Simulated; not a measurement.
**B started on a Sn site and a Sn vacancy, 10.66 Å apart on the ideal sites in cubic perovskite CsSnI3, 39 atoms, charge 0**

All numbers come from an electronic-structure code (PAW, plane waves, no spin–orbit coupling) at the single k point (¼, ¼, ¼) without its symmetry partners. The atoms were relaxed with PBEsol in a fixed cell; other functionals are single points on those atoms unless said otherwise. The valence top and gap of the host come from its small cell on a dense mesh, with the band extrema sought between the mesh points, lined up by the mean potential, PBEsol gap 0.15 eV, r²SCAN gap 0.31 eV.

Cell: a = 12.314 Å, b = 12.314 Å, c = 12.314 Å, α = 90.00°, β = 90.00°, γ = 90.00°.

Nearest atoms after relaxation, from the placed atom (for vacancies from the middle of the vacant sites): I at 2.12 Å, I at 2.12 Å, I at 2.12 Å.

Chemical potentials μ are those of reference phases of the elements at zero temperature by the same functional (the usual solids, diamond for C, grey Sn, and the molecules H2, N2, O2, F2, Cl2, Br2 and S8).

| functional | E(defect) − E(host) − Σ nμ + q·E_VBM (eV) | monopole (eV) | alignment (eV) | formation energy at E_F = VBM (eV) | moment (μB) | wall time, shared host |
| --- | --- | --- | --- | --- | --- | --- |
| PBEsol | 4.45 | 0.00 | 0.00 | 4.45 | 0.9 | 52 s on NVIDIA GB300 (relaxation) |

Problem. Estimate the formation energy and moment that r²SCAN gives on these atoms.

Solution. 3.99 eV at E_F = VBM, moment 1.0 μB.

r²SCAN one-electron levels near the gap (the ten most localised at most), from the host's valence top:

| level (eV) | spin | filling | atoms sharing it | element of the atom with most weight |
| --- | --- | --- | --- | --- |
| 0.02 | up | 0.00 | 3.2 | B |
| 0.03 | down | 0.00 | 3.2 | B |

All elements are taken at their own reference at once; growth conditions shift these energies, within the limits that competing phases set.

The ideal cubic host may itself distort, and that gain is in these energies.

One k point and a cell of this size can leave errors of several tenths of an eV in such numbers.
